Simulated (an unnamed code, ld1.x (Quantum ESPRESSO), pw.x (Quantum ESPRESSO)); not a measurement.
What a changed setting does to a pw.x run (sc Sr)

Potential: norm-conserving Troullier–Martins (Kleinman–Bylander form), ld1.x (Quantum ESPRESSO) 7.5, PBE; core [Kr], reference 4d0 5s2 5p0; waves: 5p (bound, empty): rc 3.90 bohr; 4d (bound, empty): rc 2.90 bohr; 5s (bound): rc 3.85 bohr; local part: the s channel; core correction: Bessel-smoothed model core, default radius (core density twice the valence density).

The reference run (k-mesh 9³, cutoffs 50/200 Ry, Fermi–Dirac 0.01 Ry, mixing_beta 0.4, conv_thr 1e-9, no spin) gives 0.02 GPa at 58.379 Å³/atom, where all-electron LAPW gives -0.03 GPa. This run, with its own iteration cap, changes electron_maxstep to 6, a wrong or extreme entry chosen on purpose.

```
&control
  calculation='scf', prefix='x', pseudo_dir='./', outdir='./tmp', tstress=.true., disk_io='none'
/
&system
  ibrav=0, nat=1, ntyp=1, ecutwfc=50, ecutrho=200, nbnd=8,
  occupations='smearing', smearing='fd', degauss=0.01
/
&electrons
  conv_thr=1e-09, mixing_beta=0.4, electron_maxstep=6
/
ATOMIC_SPECIES
Sr 1.0 Sr.UPF
CELL_PARAMETERS angstrom
  3.87928973 0.00000000 0.00000000
  0.00000000 3.87928973 0.00000000
  0.00000000 0.00000000 3.87928973
ATOMIC_POSITIONS crystal
Sr 0.0000 0.0000 0.0000
K_POINTS automatic
9 9 9 0 0 0
```

```bash
pw.x < Sr.scf.in > Sr.scf.out
```

Question: How does the run end?

Answer: It does not reach self-consistency within its iteration cap.

```
Message from routine setup:
     using ibrav=0 with symmetry is DISCOURAGED, use correct ibrav instead
     lattice parameter (alat)  =       7.3308  a.u.
     unit-cell volume          =     393.9610 (a.u.)^3
     number of electrons       =         2.00
     number of Kohn-Sham states=            8
     kinetic-energy cutoff     =      50.0000  Ry
     charge density cutoff     =     200.0000  Ry
     scf convergence threshold =      1.0E-09
     Exchange-correlation= PBE
     number of k points=    35  Fermi-Dirac smearing, width (Ry)=  0.0100
     iteration #  1     ecut=    50.00 Ry     beta= 0.40
     total energy              =      -6.80220024 Ry
     estimated scf accuracy    <       0.00306344 Ry
     iteration #  2     ecut=    50.00 Ry     beta= 0.40
     total energy              =      -6.80234528 Ry
     estimated scf accuracy    <       0.00109059 Ry
     iteration #  3     ecut=    50.00 Ry     beta= 0.40
     total energy              =      -6.80237054 Ry
     estimated scf accuracy    <       0.00000355 Ry
     iteration #  4     ecut=    50.00 Ry     beta= 0.40
     total energy              =      -6.80237377 Ry
     estimated scf accuracy    <       0.00000193 Ry
     iteration #  5     ecut=    50.00 Ry     beta= 0.40
     total energy              =      -6.80237385 Ry
     estimated scf accuracy    <       0.00000005 Ry
     iteration #  6     ecut=    50.00 Ry     beta= 0.40
     total energy              =      -6.80237385 Ry
     estimated scf accuracy    <          1.5E-09 Ry
     convergence NOT achieved after   6 iterations: stopping
     Message from routine punch:
     Nothing written, as per user request (disk_io='none')
```

The run took about 4.8 s on one core of a shared host (Neoverse-V2, 192 threads, 742 GiB, load 50).
